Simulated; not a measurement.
2 distorted cells of In, built from the hcp lattice. Theory: DFT, PBE, all-electron full-potential LAPW, scalar-relativistic valence, Dirac core shells, point nucleus. Occupations are Fermi–Dirac at 0.15 eV on a coarse k-mesh, 3×3×1 Γ-centred; the results hold for that mesh. For a metal, stress, forces and moments on so few k-points can be far from the converged ones. Spin-restricted.

Task: Rank the cells by free energy an atom on this mesh, lowest first.
A.
36.68 Å³ an atom
```xyz
2
Lattice="3.6783 0.0581 0.0259 -1.7888 3.1971 -0.0701 0.0423 -0.1078 6.1854" Properties=species:S:1:pos:R:3 pbc="T T T"
In    2.2786    0.3915    3.8920
In    2.6514    2.8759    7.1712
```
B.
28.81 Å³ an atom
```xyz
2
Lattice="3.3065 0.0762 0.1245 -1.5872 2.9911 -0.1257 0.2033 -0.1197 5.7668" Properties=species:S:1:pos:R:3 pbc="T T T"
In    1.4043    1.9010    2.8863
In    2.1505    4.1550    4.7734
```

Result: A (lowest), B (+0.85 eV an atom).

From the lowest up, pressure and r.m.s. force: -2.5 GPa, 0.21 eV/Å; 20.2 GPa, 6.84 eV/Å.
